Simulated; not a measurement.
# 4 guesses for As3Se2 and where they end

The calculation used DFT PBE, scalar-relativistic, plane waves, PAW. All cells share a 420 eV cutoff and Γ-centred k meshes spaced about 0.3 Å⁻¹ or finer (0.25 for metals, 2π included). No spin polarisation in the final relaxations.

Each guess was relaxed in cell and atoms at zero pressure, within the symmetry of its start. All energies are static (0 K, no zero-point motion). Coordination counts Se atoms around As (those within 1.25 times the shortest such distance or 1.15 times the sum of covalent radii; a plus sign parts nearer from farther groups; the shortest distance is added where it is long for a bond; a slash parts the counts of unlike sites).

| guess | made from | start group | V start (Å³/atom) | end group | V end (Å³/atom) | coordination at the end | gap on mesh (eV) | E over the lowest end (meV/atom) |
| --- | --- | --- | --- | --- | --- | --- | --- | --- |
| 1 | a cell proposed by chemical analogy | C2/m | 24.5 | C2/m | 37.0 | As 2/2+1 from 3.7 Å | 0.64 | 0 |
| 2 | a cell proposed by chemical analogy | R-3m | 24.4 | ? | ? | ? | ? | ? |
| 3 | a cell proposed by chemical analogy | R-3m | 24.4 | R-3m | 23.0 | As 3/6 from 3.9 Å | 0 | 122 |
| 4 | In2Se3 type | C2/m | 25.5 | P-3m1 | 24.6 | As 3+1 from 3.7 Å/6 | 0 | 41 |

Guess 2 as it starts:

```cif
data_structure
_symmetry_space_group_name_H-M 'R-3m:H'
_symmetry_Int_Tables_number 166
_cell_length_a 3.8000
_cell_length_b 3.8000
_cell_length_c 29.3000
_cell_angle_alpha 90.000
_cell_angle_beta 90.000
_cell_angle_gamma 120.000
_cell_volume 366.41
loop_
_atom_site_label
_atom_site_type_symbol
_atom_site_symmetry_multiplicity
_atom_site_Wyckoff_symbol
_atom_site_fract_x
_atom_site_fract_y
_atom_site_fract_z
_atom_site_occupancy
As1 As 6 c 0.00000 0.00000 0.21000 1
As2 As 3 a 0.00000 0.00000 0.00000 1
Se1 Se 6 c 0.33333 0.66667 0.26667 1
```

Question: Predict the end of this guess and its energy over the lowest end.

Answer: It ends in space group R-3m (No. 166), with a = 3.731 Å, c = 28.426 Å, 22.8 Å³/atom and no gap. It lies 30 meV/atom over the lowest end, above guess 1 and below guess 4. Counting Se atoms around As, this end has As 3 from 3.3 Å/6 and the lowest (guess 1) has As 2/2+1 from 3.7 Å. This end holds As–As nets (shortest 2.54 Å); the lowest (guess 1) holds As–As chains (shortest 2.47 Å).

```cif
data_structure
_symmetry_space_group_name_H-M 'R-3m:H'
_symmetry_Int_Tables_number 166
_cell_length_a 3.7313
_cell_length_b 3.7313
_cell_length_c 28.4264
_cell_angle_alpha 90.000
_cell_angle_beta 90.000
_cell_angle_gamma 120.000
_cell_volume 342.74
loop_
_atom_site_label
_atom_site_type_symbol
_atom_site_symmetry_multiplicity
_atom_site_Wyckoff_symbol
_atom_site_fract_x
_atom_site_fract_y
_atom_site_fract_z
_atom_site_occupancy
As1 As 6 c 0.33333 0.66667 0.85696 1
As2 As 3 a 0.00000 0.00000 0.00000 1
Se1 Se 6 c 0.66667 0.33333 0.94376 1
```

The zero of energy is the elements' standard structures at the same level; no fitted shifts are applied.

Question: Is the lowest end bound against the elements?

Answer: Yes: its formation energy is −0.047 eV/atom. It lies below the elements, which doesn't yet make it stable against other compounds or structures.

For metals, differences of a few meV/atom aren't resolved. No dispersion correction is applied, so the spacing and binding between layers, chains or molecules are poorly described (C2/m, P-3m1, R-3m at 23.0 Å³/atom), and this can change margins and order among such cells. Kohn–Sham gaps at this level usually fall short of measured ones. In R-3m at 22.8 Å³/atom, P-3m1, R-3m at 23.0 Å³/atom an odd number of electrons in the primitive cell allows no gap without spin; a larger cell or a magnetic state could open one. A magnetic state wasn't ruled out in cells without spin, among them R-3m at 22.8 Å³/atom, P-3m1, R-3m at 23.0 Å³/atom. The reference forms of As and Se are held partly by dispersion forces, which this level lacks. Cells relaxed within their symmetry can be saddle points. A lower structure may well exist outside this small set. Some candidate types were left out of the draw beforehand, so a known form may be missing.

Timing: 8 of the runs behind this (PBE cell relaxation; inputs of 5 to 10 atoms) took 85 s to 16 min of wall time each (median 4.8 min), on 1 to 4 threads of AMD EPYC (Zen 3). Launch command of the longest: `dft run input.yaml --threads 1 --pin off --max-ram 2560MiB --backend cpu --events-out ev --progress --plain --runs-dir out`. The hosts were shared, so the times are rough. The program was a development build.
